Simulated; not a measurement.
Ca3Yb: competing structures

Theory: DFT PBE, scalar-relativistic, plane waves, PAW. Settings: cutoff 420 eV, Γ-centred meshes spaced at most about 0.3 Å⁻¹, and about 0.25 Å⁻¹ or finer for metals (2π included), Gaussian smearing. No spin polarisation.

Energies over the elements count from the elements' standard structures at the same level, with no fitted energy shifts.

All energies are static (0 K, no zero-point motion). Larger cells and other orderings weren't all tried, so the list isn't exhaustive. The k mesh leaves some 4 meV/atom of noise in the energy of each metallic cell. The 4f shell of Yb is treated without a Hubbard U.

Invented guesses were relaxed alike, and ends that match in structure were merged. ΔE counts from the first row. Coordination counts all near atoms (those within 1.25 times the shortest distance at each site; a plus sign parts nearer from farther groups). The ends were matched against large subsets of the Crystallography Open Database and the Materials Project, so a missing match doesn't prove that a structure is unreported.

```
#         reached from             type and space group  atoms  Å³/atom    coordination  ΔE (meV/atom)  gap on mesh (eV)  in databases
1   MgCd3 type (P-6m2)                  P-6m2 (No. 187)      4     40.9    Ca 12, Yb 12              0              0.00      no match
2          random cell                  P-6m2 (No. 187)      4     40.8    Ca 12, Yb 12              1              0.00      no match
3  Re3Ir type (I4/mmm)  TiAl3 (D0_22), I4/mmm (No. 139)      4     41.0    Ca 12, Yb 12              6              0.00      no match
4          random cell    Cu3Au (L1_2), Pm-3m (No. 221)      4     40.9    Ca 12, Yb 12              8              0.00      no match
5          random cell     BiF3 (D0_3), Fm-3m (No. 225)      4     40.4  Ca 8+6, Yb 8+6             20              0.00      no match
```

The first two are tied within the noise. The first: Space group P-6m2 (No. 187), hexagonal, a = 3.852 Å, c = 12.735 Å. Ca on a site of symmetry -6m2 is surrounded by 12 Ca at 3.85–3.92 Å; Ca on a site of symmetry 3m has 3 Yb at 3.85 Å and 9 Ca at 3.85–3.92 Å; around Yb lie 6 Ca at 3.85 Å and 6 Yb at 3.85 Å. Its energy over the elements is +0.02 eV/atom. The formation energy is too near zero to say whether this cell lies below the elements. An observed structure of this formula, if there is one, may be missing.

```xyz
4
Lattice="3.8520 0.0000 0.0000 -1.9260 3.3359 0.0000 0.0000 0.0000 12.7350" Properties=species:S:1:pos:R:3 pbc="T T T"
Ca    0.0000    0.0000    0.0000
Ca    1.9260    1.1120    9.5113
Ca    1.9260    1.1120    3.2237
Yb    0.0000    0.0000    6.3675
```

The second: Space group P-6m2 (No. 187), hexagonal, a = 3.851 Å, c = 12.701 Å. Around Ca on a site of symmetry 3m lie 3 Yb at 3.84 Å and 9 Ca at 3.85–3.91 Å; Ca on a site of symmetry -6m2 has 12 Ca at 3.85–3.91 Å; around Yb lie 6 Ca at 3.84 Å and 6 Yb at 3.85 Å. Counting all near atoms, the first and the second both have Ca 12, Yb 12. Cells relaxed within their symmetry can be saddle points.

```yaml
crystal:
  lattice:
    - [3.85090, 0.00000, 0.00000]
    - [-1.92545, 3.33498, 0.00000]
    - [0.00000, 0.00000, 12.70079]
  atoms:
    - { symbol: Ca, position: [0.33333, 0.66667, 0.24670] }
    - { symbol: Ca, position: [0.33333, 0.66667, 0.75330] }
    - { symbol: Ca, position: [0.00000, 0.00000, 0.50000] }
    - { symbol: Yb, position: [0.66667, 0.33333, 0.00000] }
```
